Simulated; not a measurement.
# CdO: one input, then a changed one

The cell was built from the CsCl type and relaxed in the same program; it needn't be a known or the stable phase. The listed cell was then made from it by scaling, straining or moving an atom.

First run: DFT, PBE, PAW with the program's default frozen-core files, scalar-relativistic.

Command: `dft run input.yaml --threads 1 --pin off --max-ram 2048MiB --backend cpu --events-out ev --progress --plain --runs-dir out` The run took 3 s on 1 thread of Arm Neoverse V2, with other jobs on the host, peak memory 0.34 GiB.

```yaml
crystal:
  lattice:
    - [2.9128518329, 0.0, 0.0]
    - [0.0, 2.9128518329, 0.0]
    - [0.0, 0.0, 2.9128518329]
  atoms:
    - { symbol: Cd, position: [0.0, 0.0, 0.0] }
    - { symbol: O, position: [0.5, 0.5, 0.5] }
kpoints:
  mp_grid: { grid: [13, 13, 13] }
scf:
  occupations: { method: fermi_dirac, width: 0.03 }
hamiltonian:
  xc: pbe
  pseudopotentials: { kind: paw }
output:
  forces: true
  stress: true
  eigenvalues: true
  efg: { contact_densities: true }
  write_density: true
  write_potential: true
  elf: true
  volumetric_format: npy
```

Result: converged; pressure 2.72 GPa; no gap on the k mesh; 6 SCF iterations.

The input is then changed:

```diff
@@ -11,4 +11,5 @@
 scf:
   occupations: { method: fermi_dirac, width: 0.03 }
+  lower_state_search: "off"
 hamiltonian:
   xc: pbe
```

Question: What does the second run give?

Answer: It converged; energy at zero smearing 0.0 meV/atom from the first run; pressure 2.72 GPa; no gap on the k mesh; 6 SCF iterations.
